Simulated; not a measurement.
All numbers below come from an electronic-structure code, DFT PBE, scalar-relativistic, plane waves, PAW. All cells share a 420 eV cutoff and Γ-centred k meshes spaced at most about 0.3 Å⁻¹ (about 0.25 or finer for metals, 2π included). No spin polarisation.

Each guess is relaxed in cell and atoms at zero pressure, on a coarse mesh first where it starts far from rest and then on a converged one. The steps can't lower the symmetry of the start, but it can rise. Energies are static (0 K, no zero-point motion).

This guess for ZrC isn't its lowest structure:

```
Zr C
1.0
     3.58282    0.00000    0.00000
     0.00000    3.58282    0.00000
     0.00000    0.00000    2.65971
Zr C
1 1
Cartesian
  1.7914 1.7914 0.0000
  0.0000 0.0000 0.0000
```

Problem. What does it relax into?

Solution. P4/mmm at 17.1 Å³/atom → P4/mmm at 20.8 Å³/atom. Conventional cell: a = 3.182 Å, c = 4.118 Å. Zr is surrounded by 4 C at 2.25 Å and 4 Zr at 3.18 Å; C is surrounded by 4 Zr at 2.25 Å.

```cif
data_structure
_symmetry_space_group_name_H-M 'P 1'
_symmetry_Int_Tables_number 1
_cell_length_a 3.1818
_cell_length_b 3.1818
_cell_length_c 4.1182
_cell_angle_alpha 90.000
_cell_angle_beta 90.000
_cell_angle_gamma 90.000
_cell_volume 41.69
loop_
_atom_site_label
_atom_site_type_symbol
_atom_site_fract_x
_atom_site_fract_y
_atom_site_fract_z
_atom_site_occupancy
Zr1 Zr 0.50000 0.50000 0.00000 1
C1 C 0.00000 0.00000 0.00000 1
```

Problem. How far does this end lie above the lowest form of ZrC relaxed in the same way, and what is that form?

Solution. It lies 1.28 eV/atom above the lowest of the 12 forms computed, a structure that the Crystallography Open Database (COD) lists, of the rock salt type. Space group Fm-3m (No. 225), cubic, a = 4.709 Å. Zr is surrounded by 6 C at 2.35 Å; around C lie 6 Zr at 2.35 Å. That form has 13.0 Å³/atom and no gap on its mesh, nor has the guess's end. Counting C atoms around Zr (those within 1.25 times the shortest such distance or 1.15 times the sum of covalent radii, 1.27 where that leaves under three), the guess's end has Zr 4 and the lowest form has Zr 6.

Some candidate types were left out of the draw beforehand, so a known form may be missing.

The guess opens into flat square ZrC sheets stacked with Zr above Zr and C above C. Each sheet closely resembles a (001) layer of rock salt, but there successive layers are offset so that Zr sits over C, which completes the octahedra. In the eclipsed stack both atoms lose their two axial hetero-neighbours, and like atoms face each other across a gap of 4.118 Å. The large energy penalty therefore most likely reflects lost Zr 4d–C 2p bonding along the stacking axis, along with less favourable electrostatics. The in-plane bonds shorten from 2.35 to 2.25 Å, as expected when fewer neighbours share the bonding electrons, but this recovers only part of the loss.

Rock salt as the lowest form, without a gap, agrees with the known metallic carbide. A shear that slides each sheet over the next, followed by compression along the stacking axis, would lead to it without enlarging the cell, but tetragonal symmetry forbids that path. The end point is thus probably a symmetry-constrained stationary point, and its metastability remains unproven.
